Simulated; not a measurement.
**Relativistic treatment of CsBr**

```xyz
2
Lattice="0.0000 3.6922 3.6922 3.6922 0.0000 3.6922 3.6922 3.6922 0.0000" Properties=species:S:1:pos:R:3 pbc="T T T"
Cs    0.0000    0.0000    0.0000
Br    3.6922    3.6922    3.6922
```

Atom numbers follow the list: Cs1, Br2.

The structure comes from a relaxation in the same program, started in the rocksalt type, and has space group Fm-3m. Whether it is a known phase or the ground state wasn't checked.

One fixed cell is solved with PBE by PAW with the default files under different relativistic treatments. Pressure is positive in compression.

Numerical set-up: a Γ-centred 10×10×10 k mesh, Fermi–Dirac smearing of 0.03 eV, cutoff 420 eV, no spin polarisation.

```json
{"setting": "scalar-relativistic", "P (GPa)": "0.03", "gap over the k mesh and a high-symmetry path (eV)": "4.28", "lowest level at Γ above −25 eV, from the valence-band top or, without a gap, the Fermi level (eV)": "-19.42"}
{"setting": "with spin–orbit coupling", "P (GPa)": "0.02", "gap over the k mesh and a high-symmetry path (eV)": "4.12", "lowest level at Γ above −25 eV, from the valence-band top or, without a gap, the Fermi level (eV)": "-19.56"}
```

Of two timed runs behind this (inputs of 2 atoms), the shorter needed 17 s of wall time and the longer 42 s, on one thread (processor not recorded). Launch command of the longer: `dft run input.yaml --threads 1 --pin off --max-ram 2048MiB --backend cpu --events-out ev --progress --plain --runs-dir out`. The program was a development build.
